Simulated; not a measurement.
ZnSnN₂ (ordering on wurtzite): the band gap by level of theory

All numbers come from an electronic-structure code. The cell comes from a prototype generator: it can be a known phase or a hypothetical one. No magnetic order is allowed.

An ordered 8-atom cell of ZnSnN₂ on the wurtzite lattice (P-3m1), relaxed with r2SCAN. Space group P-3m1 (No. 164), trigonal; conventional cell a = 3.528 Å, c = 9.646 Å, 13.00 Å³ an atom. Zn has 4 N at 2.07–2.23 Å; Sn has 5 N at 2.09–2.39 Å; N has 4 Zn at 2.07–2.23 Å and 1 Sn at 2.09 Å; N has 4 Sn at 2.09–2.39 Å.

```cif
data_structure
_symmetry_space_group_name_H-M 'P-3m1'
_symmetry_Int_Tables_number 164
_cell_length_a 3.5283
_cell_length_b 3.5283
_cell_length_c 9.6463
_cell_angle_alpha 90.000
_cell_angle_beta 90.000
_cell_angle_gamma 120.000
_cell_volume 104.00
loop_
_atom_site_label
_atom_site_type_symbol
_atom_site_symmetry_multiplicity
_atom_site_Wyckoff_symbol
_atom_site_fract_x
_atom_site_fract_y
_atom_site_fract_z
_atom_site_occupancy
Zn1 Zn 2 d 0.33333 0.66667 0.90361 1
Sn1 Sn 2 d 0.33333 0.66667 0.35138 1
N1 N 2 d 0.33333 0.66667 0.13459 1
N2 N 2 d 0.33333 0.66667 0.59947 1
```

On this one geometry the levels give:
```json
{"level": "PBE", "k mesh": "12×12×4", "gap (eV)": "none (overlap 0.02)", "kind": "–", "edges": "–", "least direct gap (eV)": "–"}
{"level": "PBE+SOC", "k mesh": "12×12×4", "gap (eV)": "none (overlap 0.02)", "kind": "–", "edges": "–", "least direct gap (eV)": "–"}
{"level": "r2SCAN", "k mesh": "12×12×4", "gap (eV)": "none (overlap 0.02)", "kind": "–", "edges": "–", "least direct gap (eV)": "–"}
{"level": "HSE06", "k mesh": "6×6×2", "gap (eV)": "0.41", "kind": "indirect", "edges": "A → Γ", "least direct gap (eV)": "0.43"}
```
All runs use a smearing of 0.02 eV.
Wave cutoffs: 420 eV, 500 eV (r2SCAN).

HSE06 gives an indirect gap of 0.41 eV, from A to Γ; the least direct gap is 0.43 eV at Γ. With PBE+SOC the bands overlap by 0.02 eV (counted from 1, band 72 peaks at A and band 73 bottoms out at Γ): no gap. With so small a gap spin-orbit coupling can invert the bands, which the size of the gap doesn't show: the edges may have crossed and parted again.

Direct and least gap lie within 0.04 eV at some levels, so the kind of gap isn't settled.

Only the levels marked +SOC include spin-orbit coupling.

Gaps or overlaps of about a tenth of an eV are at the limit of these meshes: between the points read a gap can be smaller or closed.

The meshes of the hybrids are coarse, so their gaps aren't converged to the digits shown.

Time and hardware: 6 timed runs behind this (inputs of 8 atoms) needed 11 s to 2.1 min of wall time each (median 31 s), on 2 threads of AMD EPYC 7R13 (Zen 3), plus one NVIDIA H100 GPU for 2 of the runs. For example: PBE band structure, 11 s on 2 threads; r2SCAN single point, 18 s on 2 threads; HSE06 single point, 44 s on one NVIDIA H100 GPU, with 2 threads; r2SCAN relaxation, 56 s on 2 threads; PBE relaxation, 2.1 min on 2 threads. Launch command of the longest: `dft run input.yaml --threads 2 --pin off --max-ram 20275MiB --backend cpu --events-out ev --progress --plain --runs-dir out`. The times give a sense of scale, and aren't a controlled comparison. The hosts were shared, and the program was a development build.
